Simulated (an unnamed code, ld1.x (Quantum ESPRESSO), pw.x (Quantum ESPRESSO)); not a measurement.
**pw.x on bcc Rh: one setting changed**

Potential: PAW, ld1.x (Quantum ESPRESSO) 7.5, PBE; core [Ar] 3d10 4s2, reference 4p6 4d8 5s1 5p0; waves: 5s (bound): rcut 2.74, rcutus 3.04 bohr; 5s channel at 0.2 Ry: rcut 2.74, rcutus 3.04 bohr; 4p (bound): rcut 1.72, rcutus 1.84 bohr; 5p (bound, empty): rcut 1.72, rcutus 1.84 bohr; 4d (bound): rcut 2.14, rcutus 2.56 bohr; 4d channel at 0.05 Ry: rcut 2.14, rcutus 2.56 bohr; local part: all-electron potential smoothed inside 2.38 bohr (lloc = -1); core correction: Bessel-smoothed model core, default radius (core density twice the valence density); augmentation: PSQ, inside the norm-conserving radii.

The reference run (k-mesh 15³, cutoffs 55/440 Ry, Fermi–Dirac 0.01 Ry, mixing_beta 0.4, conv_thr 1e-9, no spin) gives 2.94 GPa at 14.536 Å³/atom, where all-electron LAPW gives -0.18 GPa. This run, with its own iteration cap, changes occupations to fixed, a wrong or extreme entry chosen on purpose.

```
&control
  calculation='scf', prefix='x', pseudo_dir='./', outdir='./tmp', tstress=.true., disk_io='none'
/
&system
  ibrav=0, nat=1, ntyp=1, ecutwfc=55, ecutrho=440, nbnd=15,
  occupations='fixed'
/
&electrons
  conv_thr=1e-09, mixing_beta=0.4, electron_maxstep=70
/
ATOMIC_SPECIES
Rh 1.0 Rh.UPF
CELL_PARAMETERS angstrom
  -1.53742867 1.53742867 1.53742867
  1.53742867 -1.53742867 1.53742867
  1.53742867 1.53742867 -1.53742867
ATOMIC_POSITIONS crystal
Rh 0.0000 0.0000 0.0000
K_POINTS automatic
15 15 15 0 0 0
```

```bash
pw.x < Rh.scf.in > Rh.scf.out
```

Task: How does the run end?

Result: It stops with "electrons: charge is wrong: smearing is needed".

```
Message from routine setup:
     the system is metallic, specify occupations
     Message from routine setup:
     using ibrav=0 with symmetry is DISCOURAGED, use correct ibrav instead
     lattice parameter (alat)  =       5.0322  a.u.
     unit-cell volume          =      98.0938 (a.u.)^3
     number of electrons       =        15.00
     number of Kohn-Sham states=           15
     kinetic-energy cutoff     =      55.0000  Ry
     charge density cutoff     =     440.0000  Ry
     scf convergence threshold =      1.0E-09
     Exchange-correlation= SLA  PW   PBX  PBC
     number of k points=   120
     iteration #  1     ecut=    55.00 Ry     beta= 0.40
     Error in routine electrons (1):
     charge is wrong: smearing is needed
```

The run took about 4.5 s on one core of a shared host (Neoverse-V1, 32 threads, 247 GiB, load 26).
